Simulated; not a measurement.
# SiMo3, relaxed

Wanted: the geometry at rest of SiMo3 (a database entry, slightly rescaled), relaxing cell and atoms, and its electronic structure there.

All numbers below are computed with an electronic-structure code (DFT, r2SCAN, no spin polarisation, plane waves, PAW).

**The experiment to reproduce.**

Mo₃Si, cubic A15 phase (Pm-3n): compiled measurements on bulk crystals

Q: What are the cell size and density?
A: A reference work gives a cubic cell edge of 4.890 Å [6]. Another gives a density of 8.97 g/cm³ [4], which agrees with that cell holding two formula units. Thermal expansion up to room temperature lengthens the edge by roughly 0.1%, and zero-point motion adds a little more, so a static calculation should be compared with a slightly smaller cell. The phase is known to form somewhat poor in silicon, which limits how finely an ideal 3:1 crystal can be tested.

Q: How strongly is it bound relative to the elements?
A: Compiled standard formation enthalpies are −125.2 kJ/mol [7], −113 kJ/mol [8] and −23.5 ± 4 kcal/mol [9], all per formula unit. The last, which rests on work of 1960 [9], is about −98 ± 17 kJ/mol; that range takes in the second value but not the first. The first two differ by about 0.03 eV per atom.

Q: What are the heat capacity and entropy?
A: The compiled molar Cp at 293 K is 22.33 cal/(mol·K) [5], and the standard molar entropy is 106.3 J/(mol·K) [7]. A harmonic calculation at fixed volume should fall slightly below this Cp, because it leaves out thermal expansion.

Q: Does it superconduct?
A: Yes, at low temperature. Reference works list critical temperatures of 1.30 K [2] and 1.4 K [3], and a highest reported value of 1.7 K [1].

Sources

[1] a printed reference work, on critical temperatures of A15 superconducting compounds
[2] a printed reference work, on critical temperatures of superconducting compounds and alloys
[3] a printed reference work, on superconducting transition temperatures of intermetallic compounds
[4] a printed reference work, on crystal structures and properties of metal silicides
[5] a printed reference work, on specific heat of refractory nitrides, aluminides and silicides
[6] a printed reference work, on crystal structures of refractory silicides and phosphides
[7] a printed reference work, on standard thermodynamic properties of inorganic substances
[8] a printed reference work, on thermodynamic data of molybdenum compounds
[9] a printed reference work, on heats of formation of silicides, phosphides and sulfides

The values used for the comparison:

From a printed reference work, data compilation, original work of 1950, for a bulk crystal of SiMo3: lattice constant a 4.89 Å.

The runs below are set against these values where they give the same quantity.

## (1) The system as given

The structure is cubic, space group Pm-3n (No. 223). Conventional cell: a = 4.833 Å, b = 4.833 Å, c = 4.833 Å, α = 90.00°, β = 90.00°, γ = 90.00°. Around Si (site symmetry m-3) lie 12 Mo at 2.70 Å. Mo (site symmetry -4m2) is surrounded by 2 Mo at 2.42 Å and 4 Si at 2.70 Å.

Its coordinates follow in the input file.

The first density is read from a saved solution for the starting cell.

## (2) The walk to rest

input.yaml

```yaml
crystal:
  lattice:
    - [4.83279106, 0.0, 0.0]
    - [0.0, 4.83279106, 0.0]
    - [0.0, 0.0, 4.83279106]
  atoms:
    - { symbol: Si, position: [0.0, 0.0, 0.0] }
    - { symbol: Si, position: [0.5, 0.5, 0.5] }
    - { symbol: Mo, position: [0.25, 0.0, 0.5] }
    - { symbol: Mo, position: [0.5, 0.75, 0.0] }
    - { symbol: Mo, position: [0.75, 0.0, 0.5] }
    - { symbol: Mo, position: [0.5, 0.25, 0.0] }
    - { symbol: Mo, position: [0.0, 0.5, 0.75] }
    - { symbol: Mo, position: [0.0, 0.5, 0.25] }
  symmetry: { tolerance: 0.0003 }
kpoints:
  mp_grid: { grid: [7, 7, 7], shift: [0, 0, 0] }
magnetization:
  spin_polarized: false
scf:
  occupations: { method: fermi_dirac }
  lower_state_search: "off"
hamiltonian:
  pseudopotentials: { kind: paw }
  xc: r2scan
basis:
  ecutwfc: 500
  fft_grid_basis: typed
relax:
  max_steps: 60
  cell: { p_target: 0.0 }
output:
  forces: true
  stress: true
  eigenvalues: true
  bader: true
  populations: true
  elf: true
  write_potential: true
  volumetric_format: npy
  dos:
    e_range: [-12, 8]
    de: 0.05
    projected: { site_lists: { Mo: [Mo], Si: [Si] } }
checkpoint:
  read: saved_state
```

Run with:

```sh
> dft run input.yaml --threads 2 --pin off --max-ram 3584MiB --backend cpu --events-out ev --progress --plain --runs-dir out
```

Output (excerpt; [...] marks lines left out):

```text
Warning: RAYON_NUM_THREADS=2 ignored (pool sized by the plan → 2); use --threads N
[...]
Pseudopotentials: kind: paw
Pseudopotential: Si, paw, valence charge 4, recommended cutoff 500 eV (meta_gga), Si.paw
Pseudopotential: Mo, paw, valence charge 14, recommended cutoff 500 eV (meta_gga), Mo.paw
Functional definition: r2SCAN
[...]
Crystal: 8 atoms, lattice volume = 112.874 Å³
Basis set: ecut = 500 eV, 2897 PW (Γ), exchange–correlation on 144×144×144 points (64 copies of the dense FFT grid, shifted against one another)
Bands: 56, of which v1, the nominal top of the filled ones, is band 46 counted from 1 (45 counted from 0)
Symmetry: 48 space group operations
Space group: Pm-3n (ITA 223), of the structure as read, at distance tolerance 1.4e-3 Å
k-points: 20 of 343
[...]
SCF iter   1: F=-31086.336267 eV  HF=-31086.336862 eV  |F-HF|=5.95e-4  |Δ(HF+E_count)|=         —  Δρ=3.09e-3  dr2=6.30e-3  dr2_τ=2.35e-3  ethr=7.11e-6  ⟨swp⟩=2.5  Hψ=5927  notcnv=0
[...]
relax step   1: F+E_penalty+E_count = -31086.33780526 eV  Δ(F+E_penalty+E_count) = +0.000e0 eV  max|allowed force component| = 1.793e-17 eV/Å  Δτ_max = 0.0000 Å  P = +8.854 GPa  Ω = 112.874 Å³  (5 SCF iters, dr2 threshold 1.00e-7 eV, accepted)
[...]
relax step   3: F+E_penalty+E_count = -31086.43280009 eV  Δ(F+E_penalty+E_count) = -9.499e-2 eV  max|allowed force component| = 2.038e-17 eV/Å  Δτ_max = 0.0000 Å  P = -0.284 GPa  Ω = 116.594 Å³  energy of the carried Pulay correction = -1.513e-3 eV  (9 SCF iters, accepted)
[...]
relax step   4: F+E_penalty+E_count = -31086.43295920 eV  Δ(F+E_penalty+E_count) = -1.591e-4 eV  max|allowed force component| = 1.518e-17 eV/Å  Δτ_max = 0.0000 Å  P = -0.014 GPa  Ω = 116.475 Å³  energy of the carried Pulay correction = -1.465e-3 eV  (4 SCF iters, dr2 threshold 2.02e-7 eV, accepted)
```

## (3) More of the same log

Output, continued:

```text
Initial wavefunctions: pseudopotential atomic-orbital guess (no wavefunctions were taken with the density)
iter 1 solved again at ethr=2.29e-8 eV; its pass at ethr=3.10e-3 eV (dr2=2.11e-5 eV) is discarded
SCF iter   1: F=-31086.434498 eV  HF=-31086.434429 eV  |F-HF|=6.89e-5  |Δ(HF+E_count)|=         —  Δρ=1.63e-4  dr2=1.49e-6  dr2_τ=1.12e-5  ethr=2.29e-8  ⟨swp⟩=4.2  Hψ=7448  notcnv=0
preconditioner: auto → Kerker (q_TF=auto, 2.623 Å⁻¹)  [metal: Δε(μ)=0.032 eV  Ē_g=5.609 eV  σ=0.100 eV  W_gap=0.08  n_scr=32 (ndim 8)  ℏωp=22.8 eV  f_vac=0.000  D(μ)=3.46/eV (n_scr^D=26)]
SCF iter   2: F=-31086.434497 eV  HF=-31086.434479 eV  |F-HF|=1.82e-5  |Δ(HF+E_count)|=   5.04e-5  Δρ=8.39e-5  dr2=3.98e-7  dr2_τ=1.99e-6  ethr=1.62e-9  ⟨swp⟩=2.6  Hψ=1947  notcnv=0
SCF iter   3: F=-31086.434497 eV  HF=-31086.434497 eV  |F-HF|=1.04e-9  |Δ(HF+E_count)|=   1.82e-5  Δρ=4.33e-6  dr2=1.30e-8  dr2_τ=2.05e-9  ethr=4.33e-10  ⟨swp⟩=2.6  Hψ=2032  notcnv=0
SCF iter   4: F=-31086.434497 eV  HF=-31086.434497 eV  |F-HF|=2.69e-10  |Δ(HF+E_count)|=   3.64e-9  Δρ=6.67e-7  dr2=2.47e-10  dr2_τ=4.45e-10  ethr=1.41e-11  ⟨swp⟩=3.0  Hψ=2274  notcnv=0
SCF iter   5: F=-31086.434497 eV  HF=-31086.434497 eV  |F-HF|=7.28e-12  |Δ(HF+E_count)|=  3.24e-10  Δρ=2.38e-7  dr2=3.42e-11  dr2_τ=8.03e-12  ethr=1.00e-12  ⟨swp⟩=7.2  Hψ=5338  notcnv=0
SCF 5 converged in 5 iterations: F = -31086.434497 eV  dr2 = 3.42e-11
relax step   5: F+E_penalty+E_count = -31086.43449741 eV  Δ(F+E_penalty+E_count) = -1.538e-3 eV  max|allowed force component| = 1.691e-17 eV/Å  Δτ_max = 0.0000 Å  P = -0.009 GPa  Ω = 116.475 Å³  stress off target by 8.93e-3 GPa  SCF on the basis re-selected at this cell (its energy is not comparable with the rows above)  (5 SCF iters)
basis re-selected at this cell: Δ(F+E_penalty+E_count) = -1.538e-3 eV, ΔP = +0.005 GPa vs the last step (what re-selecting the basis moved, of the pressure what is left beyond the Pulay correction that the steps carried, after the strain that the cell walked since its last selection, with what the two solves' SCF thresholds leave and, on support functions, any second-order correction that the steps lacked; it is no measure of the basis error at this ecutwfc). This SCF's stress stands 8.93e-3 GPa from its target on what of the cell is left free (relax.cell.stress_tol is 5.00e-2 GPa) and its largest allowed force component is 1.69e-17 eV/Å (relax.f_tol is 1.00e-2 eV/Å): within both
SCF converged after 5 iterations
Free energy (F): -31086.434497 eV
Harris-Foulkes:  -31086.434497 eV  (|F-HF|=7.28e-12)
Internal energy: -31086.321271 eV  (E = F + TS)
E sigma→0 (E₀):  -31086.377884 eV
Entropy (-TS):   -0.113226 eV (-14.153 meV/atom)
Fermi energy:    19.821650 eV
--- Per-component energies (eV) ---
  E_band       = -416.208011
  E_kinetic    = 2740.279124
  E_local      = -5487.107852  (includes V_loc(G=0)·N_el)
  E_nonlocal   = 904.524474
  E_hartree    = 1921.266815
  E_xc         = -1180.719981
  E_vxc        = -1647.871300  (∫ρ·V_xc dr)
  E_paw        = -20344.492231  (= ΣΔE_a)
  E_vpaw       = -875.239338  (= ΣTr[D̂ρ^β])
  E_aug_tail   = -0.000015  (compensation charges beyond the density's cutoff)
  E_vtau       = 106.673656  (kinetic-family band-sum trace: ∫τ·v_τ [+ j·A + Jᵃ·Aᵃ] dr)
  E_ewald      = -9638.591518
  E_core_change = -1.480088  (= ΣΔE_core)
  E_smearing   = -0.113226  (= −TS)
  E_closure    = 0.000000  (closes the sum)
  Σ components = -31086.434497   (vs F -31086.434497, Δ=0.00e0)
--- Forces (eV/Å), atoms counted from 1 ---
  atom   1  Si     0.00000000    -0.00000000     0.00000000
  atom   2  Si    -0.00000000    -0.00000000     0.00000000
  atom   3  Mo     0.00000000     0.00000000     0.00000000
  atom   4  Mo     0.00000000    -0.00000000     0.00000000
  atom   5  Mo    -0.00000000    -0.00000000    -0.00000000
  atom   6  Mo    -0.00000000     0.00000000     0.00000000
  atom   7  Mo    -0.00000000    -0.00000000    -0.00000000
  atom   8  Mo    -0.00000000     0.00000000    -0.00000000
  max |Σ_I F_I| component: 8.10e-18 eV/Å
--- Stress (GPa, compression-positive) ---
       -0.008928       0.000000       0.000000
        0.000000      -0.008928       0.000000
       -0.000000       0.000000      -0.008928
  P = ⅓ Tr σ = -0.0089 GPa (-0.089 kbar)
--- Band table (eV; the first three rows and the last of 20) ---
  k-point 0: bands = ["-43.4703", "-43.3406", "-43.3406", "-42.9793", "-42.9793", "-42.9793", "-18.0395", "-18.0395", "-17.8182", "-16.9815", "-16.9815", "-16.9815", "-16.4449", "-16.4449", "-16.4449", "-16.4107", "-16.4107", "-16.4107", "-16.2755", "-16.2755", "-16.2755", "-15.4693", "-15.4693", "-15.4693", "8.6785", "10.4289", "14.1436", "14.1436", "14.1436", "14.5932", "14.5932", "14.5932", "14.8744", "14.8744", "15.3572", "16.5512", "16.5512", "16.5512", "16.6756", "17.5010", "17.5010", "17.5010", "18.1409", "18.1409", "21.1660", "21.1660", "21.1660", "22.1965", "22.3165", "22.3165", "22.6350", "22.6350", "22.6350", "22.7047", "22.7047", "22.7134"]
  k-point 1: bands = ["-43.4601", "-43.3454", "-43.3272", "-42.9995", "-42.9793", "-42.9793", "-18.0353", "-17.9844", "-17.7733", "-16.9780", "-16.9780", "-16.9488", "-16.4867", "-16.4867", "-16.4370", "-16.4366", "-16.3627", "-16.3627", "-16.2854", "-16.2854", "-16.2840", "-15.6063", "-15.4696", "-15.4696", "8.8203", "10.3782", "14.1617", "14.2091", "14.2091", "14.4085", "14.6788", "14.6788", "14.7870", "15.2882", "15.5299", "16.2037", "16.4189", "16.4189", "16.7347", "17.4896", "17.6429", "17.6429", "18.2202", "18.2615", "20.8382", "21.0277", "21.0277", "21.9812", "22.1065", "22.2589", "22.4262", "22.4262", "22.6084", "22.6084", "22.6187", "22.7593"]
  k-point 2: bands = ["-43.4353", "-43.3594", "-43.2855", "-43.0554", "-42.9793", "-42.9793", "-18.0230", "-17.9563", "-17.5117", "-16.9709", "-16.9709", "-16.8611", "-16.5219", "-16.5219", "-16.5112", "-16.4134", "-16.3221", "-16.3221", "-16.3078", "-16.2984", "-16.2984", "-15.9806", "-15.4704", "-15.4704", "9.2008", "10.2553", "13.6241", "14.2512", "14.3753", "14.3753", "14.8431", "14.8431", "15.2315", "15.5851", "15.8190", "16.3326", "16.3474", "16.3474", "16.8958", "17.4373", "17.6654", "17.6654", "18.2763", "18.4053", "19.8728", "20.8078", "20.8078", "21.6039", "21.7637", "21.9537", "21.9537", "21.9876", "22.1621", "22.5328", "22.5328", "22.9594"]
  k-point 19: bands = ["-43.2423", "-43.2252", "-43.2252", "-43.1433", "-43.1433", "-43.1326", "-17.1191", "-17.1191", "-17.0981", "-16.8717", "-16.8703", "-16.7052", "-16.7052", "-16.6425", "-16.5045", "-16.4580", "-16.4580", "-16.3912", "-16.3912", "-16.3528", "-16.3451", "-16.3451", "-16.3393", "-16.3393", "10.6758", "10.6924", "14.2405", "14.4091", "14.4091", "14.9810", "14.9810", "15.2100", "16.2020", "16.2382", "16.2382", "16.6289", "16.6289", "16.8487", "17.9571", "17.9571", "18.0664", "18.0664", "18.0995", "18.1321", "18.1321", "18.5051", "19.0143", "19.0143", "20.9985", "20.9985", "21.1786", "21.1929", "21.5665", "21.5665", "21.5684", "21.9444"]
--- Relaxed structure (4 steps of the walk, 3 accepted, 1 SCFs on fresh bases) ---
  F+E_penalty+E_count = -31086.43449741 eV   max|allowed force component| = 1.691e-17 eV/Å   (the final SCF, on the basis selected at the relaxed cell)
  cell:  # Å, volume = 116.4748 Å³
    - [4.883644203984076, 5.135813185032629e-34, 0.0]
    - [5.055566104016494e-34, 4.883644203984076, 0.0]
    - [0.0, 0.0, 4.883644203984076]
  atoms:
    - { symbol: Si, position: [3.2431068954518075e-37, -5.837592411813243e-37, -9.048268238310532e-37] }
    - { symbol: Si, position: [0.49999999999999994, 0.49999999999999994, 0.49999999999999994] }
    - { symbol: Mo, position: [0.24999999999999997, 5.006059803819402e-35, 0.49999999999999994] }
    - { symbol: Mo, position: [0.49999999999999994, 0.7499999999999999, -3.3955329195380384e-36] }
    - { symbol: Mo, position: [0.7499999999999999, -3.047223238966514e-35, 0.49999999999999994] }
    - { symbol: Mo, position: [0.49999999999999994, 0.24999999999999997, -7.459145859539139e-38] }
    - { symbol: Mo, position: [5.3057228809591466e-36, 0.49999999999999994, 0.7499999999999999] }
    - { symbol: Mo, position: [-5.5911162877589195e-36, 0.49999999999999994, 0.24999999999999997] }
--- Löwdin populations: 8 sites ---
  site symbol       q [e]
     0     Si      4.0951
     1     Si      4.0951
     2     Mo     13.8702
     3     Mo     13.8702
     4     Mo     13.8702
     5     Mo     13.8702
     6     Mo     13.8702
     7     Mo     13.8702
  spilling = 0.006399 (of n_electrons = 92.000000)
--- Bader charges: 8 sites ---
  site symbol  charge [e]  shift [e]
     0     Si     -0.6218     0.0002
     1     Si     -0.6214     0.0002
     2     Mo      0.2073     0.0001
     3     Mo      0.2071     0.0001
     4     Mo      0.2071     0.0001
     5     Mo      0.2073     0.0001
     6     Mo      0.2072     0.0001
     7     Mo      0.2072     0.0001
  estimated error of the sums over rays = 6.1e-4 e
```

Wall time 83 s (2 threads of Arm Neoverse V1, shared host); peak memory 0.66 GiB.

The steps of the relaxation:

```csv
step,energy from step 1 (eV/cell),largest force component (eV/Å),pressure (GPa),volume (Å³)
1,0.0000,0.0000,8.85,112.87
2x,0.0133,0.0000,-8.30,120.47
3,-0.0950,0.0000,-0.28,116.59
4,-0.0952,0.0000,-0.01,116.47
5,-0.0967,0.0000,-0.01,116.47
```

Step 1 is the start. Step 5 repeats the geometry before on a plane-wave basis chosen anew for that cell, so the energy can jump there without any move; the table keeps such jumps. 1 step was tried and not accepted (marked x).

| input's cell | before | after | change |
| --- | --- | --- | --- |
| a (Å) | 4.833 | 4.884 | +1.1 % |
| b (Å) | 4.833 | 4.884 | +1.1 % |
| c (Å) | 4.833 | 4.884 | +1.1 % |
| volume (Å³/atom) | 14.11 | 14.56 | +3.2 % |

## (4) Density of states

States per cell by energy window, from dos.tsv and pdos.tsv (tetrahedra; eV from the Fermi level):

```csv
from,to,total,Mo s,Mo d,Si p
-4.5,-4.0,3.02,0.10,2.30,0.55
-4.0,-3.5,4.98,0.21,4.17,0.45
-3.5,-3.0,3.64,0.14,3.04,0.34
-3.0,-2.5,2.15,0.06,1.85,0.17
-2.5,-2.0,4.34,0.09,3.75,0.31
-2.0,-1.5,4.99,0.20,4.28,0.29
-1.5,-1.0,2.26,0.08,1.90,0.17
-1.0,-0.5,1.36,0.01,1.20,0.09
-0.5,0.0,1.82,0.03,1.58,0.13
0.0,0.5,1.82,0.05,1.57,0.11
0.5,1.0,2.56,0.07,2.23,0.13
1.0,1.5,3.57,0.06,3.17,0.18
```

The bands computed are complete only to about 2.1 eV above the Fermi level.

## (5) Charges

By element, from the tables in the log (a charge is positive for electrons lost): Löwdin charges also hold the electrons that the projection spills.

```csv
element,atoms,Bader charge (e),Bader volume (Å³),Löwdin charge (e)
Si,2,-0.62,14.6,-0.10
Mo,6,+0.21,14.6,+0.13
```

Löwdin charges rest on a small set of atomic orbitals that misses 0.6 % of the electrons, so they need not add up to the cell's charge and can differ from Bader's even in sign.

## (6) Real-space fields

Maps in the plane spanned by b and c at height 0.500 along a (axes of the input's cell), one cell: b runs left to right (15 points from zero), c bottom to top (15 points), 90° apart. Near the nuclei they are pseudo-fields.

Valence density. Ten steps from '0' (0.08 e/Å³) to '9' (6.49 e/Å³), finer at the low end (step k begins (100^(k/10) - 1)/99 of the way up):
```
458999744799985
346887533578864
333454333345433
333333333333333
333233333333233
433333322333333
443333200233334
443333200233334
433333322333333
333233333333233
333333333333333
333454333345433
346887533578864
458999744799985
469999755799996
```

ELF. Values, 15 rows by 15 columns:
```
0.29 0.37 0.68 0.69 0.64 0.74 0.56 0.31 0.31 0.56 0.74 0.64 0.69 0.68 0.37
0.30 0.23 0.40 0.67 0.73 0.57 0.27 0.29 0.29 0.27 0.57 0.73 0.67 0.40 0.23
0.44 0.31 0.21 0.27 0.28 0.18 0.20 0.41 0.41 0.20 0.18 0.28 0.27 0.21 0.31
0.49 0.47 0.38 0.28 0.24 0.29 0.47 0.63 0.63 0.47 0.29 0.24 0.28 0.38 0.47
0.36 0.38 0.43 0.46 0.51 0.59 0.64 0.64 0.64 0.64 0.59 0.51 0.46 0.43 0.38
0.29 0.30 0.36 0.48 0.61 0.67 0.49 0.28 0.28 0.49 0.67 0.61 0.48 0.36 0.30
0.30 0.31 0.34 0.47 0.64 0.64 0.28 0.28 0.28 0.28 0.64 0.64 0.47 0.34 0.31
0.30 0.31 0.34 0.47 0.64 0.64 0.28 0.28 0.28 0.28 0.64 0.64 0.47 0.34 0.31
0.29 0.30 0.36 0.48 0.61 0.67 0.49 0.28 0.28 0.49 0.67 0.61 0.48 0.36 0.30
0.36 0.38 0.43 0.46 0.51 0.59 0.64 0.64 0.64 0.64 0.59 0.51 0.46 0.43 0.38
0.49 0.47 0.38 0.28 0.24 0.29 0.47 0.63 0.63 0.47 0.29 0.24 0.28 0.38 0.47
0.44 0.31 0.21 0.27 0.28 0.18 0.20 0.41 0.41 0.20 0.18 0.28 0.27 0.21 0.31
0.30 0.23 0.40 0.67 0.73 0.57 0.27 0.29 0.29 0.27 0.57 0.73 0.67 0.40 0.23
0.29 0.37 0.68 0.69 0.64 0.74 0.56 0.31 0.31 0.56 0.74 0.64 0.69 0.68 0.37
0.31 0.48 0.75 0.49 0.27 0.70 0.67 0.34 0.34 0.67 0.70 0.27 0.49 0.75 0.48
```

Atoms within 0.2 Å of the plane, in fractions of b and c: Si at (0.50, 0.50), Mo at (0.75, 1.00), Mo at (0.25, 1.00).

## (7) Outcome

| quantity | value |
| --- | --- |
| moves | 2 |
| energy gained | 11.9 meV/atom |
| largest move | 0.00 Å |
| space group (0.01 Å), before / after | Pm-3n / Pm-3n |
| cell | a = 4.884 Å, b = 4.884 Å, c = 4.884 Å, α = 90.00°, β = 90.00°, γ = 90.00° |
| volume | 14.56 Å³/atom (+3.2 %) |
| pressure at the end | -0.01 GPa |
| formation energy (elements from separate runs) | -0.33 eV/atom |
| character | metal |
| density of states, mean within 0.25 eV of the Fermi level | 3.4 per eV per cell |
| Bader charges | Si -0.62, Mo +0.21 e |

In words: The volume grew by 3.2 %, and the atoms end where they began within the cell; the energy fell by 11.9 meV per atom. With 48 symmetry operations imposed, the end may be a saddle point towards distortions that break them. It is a metal; within 0.25 eV of the Fermi level the density of states averages 3.4 per eV per cell, mostly Mo d (86 %). Mo loses most charge (+0.21 e on average) and Si gains most (-0.62 e), against the order of Pauling's electronegativities. Against the elements' reference phases (Si diamond, Mo bcc; separate runs with the same functional) the formation energy is -0.33 eV per atom, so it holds against falling apart into elements.

Measured lattice constant a of SiMo3: 4.89 Å (a printed reference work, data compilation, original work of 1950). This calculation gives 4.884 Å (-0.1 %). The calculation has no thermal expansion or zero-point motion, which count for tenths of a per cent.
